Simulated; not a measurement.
## Energy ranking of NbTe7 structures

All numbers below come from DFT PBE, scalar-relativistic, plane waves, PAW. All cells share a 420 eV cutoff and Γ-centred k meshes spaced at most about 0.3 Å⁻¹ (about 0.25 or finer for metals, 2π included). No spin polarisation.

Formation energies are uncorrected and refer to the elements' standard structures at the same level.

All energies are static (0 K, no zero-point motion). The comparison covers the computed candidates alone. No dispersion correction is applied, so the spacing and binding between layers, chains or molecules are poorly described (R3m, P6/mmm at 45.7 Å³/atom, P6/mmm at 54.1 Å³/atom), and this can change margins and order among such cells. These runs have no spin–orbit coupling, which can matter for Te. The reference form of Te is held partly by dispersion forces, which this level lacks.

Invented guesses were relaxed alike, and ends that match in structure were merged. ΔE counts from the first row. Coordination counts Te atoms around Nb (those within 1.25 times the shortest such distance or 1.15 times the sum of covalent radii, 1.27 where that leaves under three; a plus sign parts nearer from farther groups). The ends were matched against large subsets of the Crystallography Open Database and the Materials Project, so a missing match doesn't prove that a structure is unreported.

```
#  reached from  type and space group  atoms  Å³/atom  coordination  ΔE (meV/atom)  gap on mesh (eV)  in databases
1   random cell         R3m (No. 160)      8     36.5        Nb 1+6              0              0.00      no match
2   random cell         P4mm (No. 99)      8     58.5          Nb 6             30              0.00      no match
3   random cell      P6/mmm (No. 191)      8     45.7          Nb 8             90              0.00      no match
4   random cell      P6/mmm (No. 191)      8     54.1          Nb 8            101              0.00      no match
```

The lowest: Space group R3m (No. 160), trigonal, a = 9.810 Å, c = 10.503 Å. Nb has 1 Te at 2.61 Å and 6 Te at 2.97 Å; Te on a site of symmetry 1 is surrounded by 1 Te at 2.73 Å, 1 Nb at 2.97 Å and 1 Te at 3.19 Å; around Te on a site of symmetry 3m lies 1 Nb at 2.61 Å. Its energy over the elements is +0.07 eV/atom. A positive value: parting into the elements would lower its energy. An observed structure of this formula, if there is one, may be missing.

```
CELL_PARAMETERS angstrom
4.90514 2.83198 3.50094
-4.90514 2.83198 3.50094
0.00000 -5.66397 3.50094
ATOMIC_POSITIONS crystal
Nb 0.81193 0.81193 0.81193
Te 0.49167 0.76959 0.09466
Te 0.09466 0.49167 0.76959
Te 0.76959 0.09466 0.49167
Te 0.09466 0.76959 0.49167
Te 0.76959 0.49167 0.09466
Te 0.49167 0.09466 0.76959
Te 0.06015 0.06015 0.06015
```

The second: Space group P4mm (No. 99), tetragonal, a = 9.326 Å, c = 5.381 Å. Around Nb lie 1 Te at 2.59 Å and 5 Te at 2.79–2.81 Å; Te on a site of symmetry m is surrounded by 1 Te at 2.78 Å and 1 Nb at 2.81 Å; Te on a site of symmetry 2mm is surrounded by 2 Te at 2.78 Å; Te on a site of symmetry 4mm has 1 Nb at 2.59 Å and 1 Nb at 2.79 Å. Counting Te atoms around Nb, the first has Nb 1+6 and the second has Nb 6. The first holds Te–Te pairs (shortest 2.73 Å); the second holds Te–Te units of three or more atoms (shortest 2.78 Å). Cells relaxed within their symmetry can be saddle points.

```cif
data_structure
_symmetry_space_group_name_H-M 'P 1'
_symmetry_Int_Tables_number 1
_cell_length_a 9.3256
_cell_length_b 9.3256
_cell_length_c 5.3808
_cell_angle_alpha 90.000
_cell_angle_beta 90.000
_cell_angle_gamma 90.000
_cell_volume 467.95
loop_
_atom_site_label
_atom_site_type_symbol
_atom_site_fract_x
_atom_site_fract_y
_atom_site_fract_z
_atom_site_occupancy
Nb1 Nb 0.50000 0.50000 0.40507 1
Te1 Te 0.79301 0.50000 0.27945 1
Te2 Te 0.20699 0.50000 0.27945 1
Te3 Te 0.50000 0.79301 0.27945 1
Te4 Te 0.50000 0.20699 0.27945 1
Te5 Te 0.50000 0.00000 0.65134 1
Te6 Te 0.00000 0.50000 0.65134 1
Te7 Te 0.50000 0.50000 0.88623 1
```

Some structure types and database cells were kept out of the candidates from the start, so a known form may be missing.
